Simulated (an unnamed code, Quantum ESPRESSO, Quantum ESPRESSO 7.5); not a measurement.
## Sb chain with one bond drawn out by 0.3 Å: ballistic transmission

Aim: the zero-bias transmission with pwcond for this junction: Sb chain with one bond drawn out by 0.3 Å.

Calculated with Quantum ESPRESSO 7.5; plane-wave DFT, PBE, GBRV ultrasoft pseudopotentials (cross-check by the unnamed code with PAW datasets).

### 1. The starting structure

The cell holds 8 atoms: 8 Sb. Its edges and angles: a = 7.500 Å, b = 7.500 Å, c = 22.300 Å, α = 90.0°, β = 90.0°, γ = 90.0°. Regions: left lead, 4 atoms (4 Sb); right lead, 4 atoms (4 Sb). Vacuum lies along a and b. The structure is stacked along c, and the current runs across the ab planes.

### 2. SCF with pw.x

One periodic cell holds a stretch of lead, the junction and more lead; the atoms stay as built.

Contents of scf.in:

```
&control
  prefix = 'scf'
  outdir = './out'
  pseudo_dir = './pseudo'
  calculation = 'scf'
  tprnfor = .true.
/
&system
  ibrav = 0
  nat = 8
  ntyp = 1
  ecutwfc = 34
  ecutrho = 170
  occupations = 'smearing'
  smearing = 'mv'
  degauss = 0.01
/
&electrons
  conv_thr = 1e-07
  mixing_beta = 0.25
  electron_maxstep = 120
  mixing_mode = 'local-TF'
/
ATOMIC_SPECIES
  Sb  121.7600  sb_pbe_v1.4.uspp.F.UPF
CELL_PARAMETERS angstrom
  7.50000000000000 0.00000000000000 0.00000000000000
  0.00000000000000 7.50000000000000 0.00000000000000
  0.00000000000000 0.00000000000000 22.30000000000000
ATOMIC_POSITIONS crystal
  Sb  0.500000000000 0.500000000000 0.000000000000
  Sb  0.500000000000 0.500000000000 0.123318385650
  Sb  0.500000000000 0.500000000000 0.246636771300
  Sb  0.500000000000 0.500000000000 0.369955156951
  Sb  0.500000000000 0.500000000000 0.506726457399
  Sb  0.500000000000 0.500000000000 0.630044843049
  Sb  0.500000000000 0.500000000000 0.753363228700
  Sb  0.500000000000 0.500000000000 0.876681614350
K_POINTS automatic
  1 1 3 0 0 0
```

Command:

```console
$ OMP_NUM_THREADS=1 mpirun -n 2 pw.x -nk 1 -in scf.in > scf.out
```

The log of the run:

```text
Program PWSCF v.7.5 starts
[citation notice left out]

     Parallel version (MPI & OpenMP), running on       2 processor cores
     Number of MPI processes:                 2
     Threads/MPI process:                     1

     MPI processes distributed on     1 nodes
[...]
Current dimensions of program PWSCF are:
     Max number of different atomic species (ntypx) = 10
     Max number of k-points (npk) =  40000
     Max angular momentum in pseudopotentials (lmaxx) =  4
     Message from routine setup:
     using ibrav=0 with symmetry is DISCOURAGED, use correct ibrav instead

     R & G space division:  proc/nbgrp/npool/nimage =       2
     Subspace diagonalization in iterative solution of the eigenvalue problem:
     a serial algorithm will be used

     Parallelization info
     --------------------
     sticks:   dense  smooth     PW     G-vecs:    dense   smooth      PW
     Min        1354    1088    276               158482   113290   14558
     Max        1355    1089    277               158497   113299   14569
     Sum        2709    2177    553               316979   226589   29127

     Using Slab Decomposition

     bravais-lattice index     =            0
     lattice parameter (alat)  =      14.1729  a.u.
     unit-cell volume          =    8464.9421 (a.u.)^3
     number of atoms/cell      =            8
     number of atomic types    =            1
     number of electrons       =       120.00
     number of Kohn-Sham states=           72
     kinetic-energy cutoff     =      34.0000  Ry
     charge density cutoff     =     170.0000  Ry
     scf convergence threshold =      1.0E-07
     mixing beta               =       0.2500
     number of iterations used =            8  local-TF  mixing
     Exchange-correlation=  SLA  PW   PBX  PBC
                           (   1   4   3   4   0   0   0)

     celldm(1)=  14.172946  celldm(2)=   0.000000  celldm(3)=   0.000000
     celldm(4)=   0.000000  celldm(5)=   0.000000  celldm(6)=   0.000000

     crystal axes: (cart. coord. in units of alat)
               a(1) = (   1.000000   0.000000   0.000000 )
               a(2) = (   0.000000   1.000000   0.000000 )
               a(3) = (   0.000000   0.000000   2.973333 )

     reciprocal axes: (cart. coord. in units 2 pi/alat)
               b(1) = (  1.000000  0.000000  0.000000 )
               b(2) = (  0.000000  1.000000  0.000000 )
               b(3) = (  0.000000  0.000000  0.336323 )

     PseudoPot. # 1 for Sb read from file:
     ./pseudo/sb_pbe_v1.4.uspp.F.UPF
     Pseudo is Ultrasoft + core correction, Zval = 15.0
     Generated by new atomic code, or converted to UPF format
     Using radial grid of  891 points,  6 beta functions with:
                l(1) =   0
                l(2) =   0
                l(3) =   1
                l(4) =   1
                l(5) =   2
                l(6) =   2
     Q(r) pseudized with  8 coefficients,  rinner =    1.350   1.350   1.350
                                                       1.350   1.350

     atomic species   valence    mass     pseudopotential
     Sb               15.00   121.76000     Sb( 1.00)

      8 Sym. Ops. (no inversion) found

   Cartesian axes

     site n.     atom                  positions (alat units)
         1        Sb     tau(   1) = (   0.5000000   0.5000000   0.0000000  )
         2        Sb     tau(   2) = (   0.5000000   0.5000000   0.3666667  )
         3        Sb     tau(   3) = (   0.5000000   0.5000000   0.7333333  )
         4        Sb     tau(   4) = (   0.5000000   0.5000000   1.1000000  )
         5        Sb     tau(   5) = (   0.5000000   0.5000000   1.5066667  )
         6        Sb     tau(   6) = (   0.5000000   0.5000000   1.8733333  )
         7        Sb     tau(   7) = (   0.5000000   0.5000000   2.2400000  )
         8        Sb     tau(   8) = (   0.5000000   0.5000000   2.6066667  )

     number of k points=     2  Marzari-Vanderbilt smearing, width (Ry)=  0.0100
                       cart. coord. in units 2pi/alat
        k(    1) = (   0.0000000   0.0000000   0.0000000), wk =   0.6666667
        k(    2) = (   0.0000000   0.0000000   0.1121076), wk =   1.3333333

     Dense  grid:   316979 G-vectors     FFT dimensions: (  60,  60, 180)

     Smooth grid:   226589 G-vectors     FFT dimensions: (  54,  54, 160)

     Estimated max dynamical RAM per process >     670.97 MB

     Estimated total dynamical RAM >       1.31 GB

     Initial potential from superposition of free atoms

     starting charge     111.9999, renormalised to     120.0000

     negative rho (up, down):  8.727E-04 0.000E+00
     Starting wfcs are   72 randomized atomic wfcs

     total cpu time spent up to now is        2.8 secs

     per-process dynamical memory:   165.0 Mb

     Self-consistent Calculation

     iteration #  1     ecut=    34.00 Ry     beta= 0.25
     Davidson diagonalization with overlap
     ethr =  1.00E-02,  avg # of iterations = 12.5

     negative rho (up, down):  1.235E-01 0.000E+00

     total cpu time spent up to now is       12.8 secs

     total energy              =   -1481.86478561 Ry
     estimated scf accuracy    <       9.49076936 Ry

     iteration #  2     ecut=    34.00 Ry     beta= 0.25
[...]
negative rho (up, down):  9.908E-01 0.000E+00

[...]
total energy              =   -1477.58873006 Ry
     estimated scf accuracy    <       6.84053626 Ry

     iteration #  3     ecut=    34.00 Ry     beta= 0.25
[...]
negative rho (up, down):  8.093E-01 0.000E+00

[...]
total energy              =   -1479.00664422 Ry
     estimated scf accuracy    <       0.37293987 Ry

     iteration #  4     ecut=    34.00 Ry     beta= 0.25
[...]
negative rho (up, down):  6.522E-01 0.000E+00

[...]
total energy              =   -1478.91089798 Ry
     estimated scf accuracy    <       0.22115714 Ry

     iteration #  5     ecut=    34.00 Ry     beta= 0.25
[...]
negative rho (up, down):  6.185E-01 0.000E+00

[...]
total energy              =   -1478.92174097 Ry
     estimated scf accuracy    <       0.04706745 Ry

     iteration #  6     ecut=    34.00 Ry     beta= 0.25
[...]
negative rho (up, down):  1.784E-01 0.000E+00

[...]
total energy              =   -1478.89027387 Ry
     estimated scf accuracy    <       0.03569613 Ry

     iteration #  7     ecut=    34.00 Ry     beta= 0.25
[...]
negative rho (up, down):  6.197E-02 0.000E+00

[...]
total energy              =   -1478.88138988 Ry
     estimated scf accuracy    <       0.01050853 Ry

     iteration #  8     ecut=    34.00 Ry     beta= 0.25
[...]
negative rho (up, down):  9.702E-03 0.000E+00

[...]
total energy              =   -1478.88279657 Ry
     estimated scf accuracy    <       0.00135019 Ry

     iteration #  9     ecut=    34.00 Ry     beta= 0.25
[...]
negative rho (up, down):  9.621E-03 0.000E+00

[...]
total energy              =   -1478.88292888 Ry
     estimated scf accuracy    <       0.00016105 Ry

     iteration # 10     ecut=    34.00 Ry     beta= 0.25
[...]
negative rho (up, down):  5.101E-03 0.000E+00

[...]
total energy              =   -1478.88278930 Ry
     estimated scf accuracy    <       0.00014708 Ry

     iteration # 11     ecut=    34.00 Ry     beta= 0.25
[...]
negative rho (up, down):  3.301E-05 0.000E+00

[...]
total energy              =   -1478.88270033 Ry
     estimated scf accuracy    <       0.00003164 Ry

     iteration # 12     ecut=    34.00 Ry     beta= 0.25
[...]
negative rho (up, down):  5.170E-05 0.000E+00

[...]
total energy              =   -1478.88271635 Ry
     estimated scf accuracy    <       0.00000630 Ry

     iteration # 13     ecut=    34.00 Ry     beta= 0.25
[...]
negative rho (up, down):  1.262E-04 0.000E+00

[...]
total energy              =   -1478.88271808 Ry
     estimated scf accuracy    <       0.00000249 Ry

     iteration # 14     ecut=    34.00 Ry     beta= 0.25
[...]
negative rho (up, down):  1.304E-04 0.000E+00

[...]
End of self-consistent calculation

          k = 0.0000 0.0000 0.0000 ( 28303 PWs)   bands (ev):

   -31.0445 -30.9895 -30.9342 -30.8309 -30.8309 -30.8205 -30.8134 -30.8134
   -30.7943 -30.7943 -30.7706 -30.7554 -30.7554 -30.7550 -30.7550 -30.7545
   -30.7545 -30.7381 -30.7373 -30.7346 -30.7346 -30.7300 -30.7298 -30.7128
   -30.7121 -30.7103 -30.7103 -30.7054 -30.7050 -30.7048 -30.7048 -30.6972
   -30.6972 -30.6896 -30.6896 -30.6722 -30.6722 -30.6500 -30.6217 -30.5691
   -12.2537 -11.9990 -11.8024 -11.0578 -10.8348  -9.5212  -9.2651  -7.8560
    -5.9041  -3.8062  -3.6056  -3.6056  -3.5406  -3.3313  -3.3313  -3.1952
    -3.1952  -2.4144  -2.4144  -2.2768  -2.2768  -1.1053  -1.1053  -0.9503
    -0.9503  -0.2545  -0.1290  -0.1290   0.0385   1.2813   1.5572   1.5925

          k = 0.0000 0.0000 0.1121 ( 28366 PWs)   bands (ev):

   -31.0428 -30.9987 -30.9173 -30.8478 -30.8306 -30.8306 -30.8157 -30.8157
   -30.7898 -30.7898 -30.7621 -30.7621 -30.7553 -30.7552 -30.7547 -30.7546
   -30.7411 -30.7384 -30.7376 -30.7301 -30.7298 -30.7265 -30.7265 -30.7130
   -30.7122 -30.7104 -30.7104 -30.7071 -30.7071 -30.7054 -30.7052 -30.7050
   -30.7049 -30.6826 -30.6826 -30.6772 -30.6752 -30.6752 -30.6012 -30.5744
   -12.2376 -12.0694 -11.6695 -11.3068 -10.5097  -9.9605  -8.7807  -8.1466
    -5.5326  -4.6710  -3.5821  -3.5821  -3.4331  -3.4331  -3.0265  -3.0265
    -2.6974  -2.6974  -2.5682  -1.9409  -1.9409  -1.4822  -1.4822  -1.3570
    -0.6040  -0.6040  -0.2469  -0.2469   1.1722   1.3142   1.4156   1.7869

     the Fermi energy is    -1.9777 ev

!    total energy              =   -1478.88271886 Ry
     estimated scf accuracy    <       0.00000009 Ry
     smearing contrib. (-TS)   =      -0.00311572 Ry
     internal energy E=F+TS    =   -1478.87960314 Ry

     The total energy is F=E-TS. E is the sum of the following terms:
     one-electron contribution =   -1692.18516816 Ry
     hartree contribution      =     861.77886220 Ry
     xc contribution           =    -351.31657181 Ry
     ewald contribution        =    -297.15672538 Ry

     convergence has been achieved in  14 iterations

     negative rho (up, down):  1.304E-04 0.000E+00

     Forces acting on atoms (cartesian axes, Ry/au):

     atom    1 type  1   force =     0.00000000    0.00000000   -0.00826621
     atom    2 type  1   force =     0.00000000    0.00000000   -0.00104131
     atom    3 type  1   force =     0.00000000    0.00000000    0.02309416
     atom    4 type  1   force =     0.00000000    0.00000000    0.00390539
     atom    5 type  1   force =     0.00000000    0.00000000   -0.00390970
     atom    6 type  1   force =     0.00000000    0.00000000   -0.02310233
     atom    7 type  1   force =     0.00000000    0.00000000    0.00105245
     atom    8 type  1   force =     0.00000000    0.00000000    0.00826756

     Total force =     0.035163     Total SCF correction =     0.000360

[...]
=------------------------------------------------------------------------------=
   JOB DONE.
=------------------------------------------------------------------------------=
```

The job ended after 1.8 min (2 MPI ranks of Arm Neoverse V1, shared host; peak memory 1.3 GiB; 3.6 min of CPU time).

This step gave:

| Item | Value |
| --- | --- |
| free energy | -20121.2244 eV |
| Fermi energy | -1.978 eV |

The program's own clock; routines nest. Time by routine:

| routine | wall time (s) | calls |
| --- | --- | --- |
| PWSCF | 108.3 | 1 |
| electrons | 104 | 1 |
| c_bands | 64.04 | 14 |
| cegterg | 62.92 | 28 |
| h_psi | 43.33 | 135 |
| fftw | 38.54 | 12178 |
| vloc_psi | 34.51 | 135 |
| sum_band | 17.7 | 14 |
| mix_rho | 12.05 | 14 |
| newd | 8.79 | 15 |
| ffts | 7.54 | 1628 |
| calbec | 6.32 | 171 |
| h_psi:calbec | 4.24 | 135 |
| add_vuspsi | 4.18 | 135 |

The run needed 14 iterations to bring the estimated error under 1e-07 Ry; the largest force on any atom, held or free, is 0.59 eV/Å.

[end of part 1 of 4]

[Logs are printed without paths, hosts, clocks, repeated set-up lines and the standing remarks that a program may print on its own settings, such as how far it seeks lower states.]

[Hosts, paths, dates, database ids (printed as entryN), source tags and the programs' standing remarks are cut or masked in the printed files.]

[Maps of the electrostatic potential energy from the unnamed code leave out the sawtooth potential of an applied field or a dipole correction, so their vacuum need not be flat; planar profiles and work functions include it.]
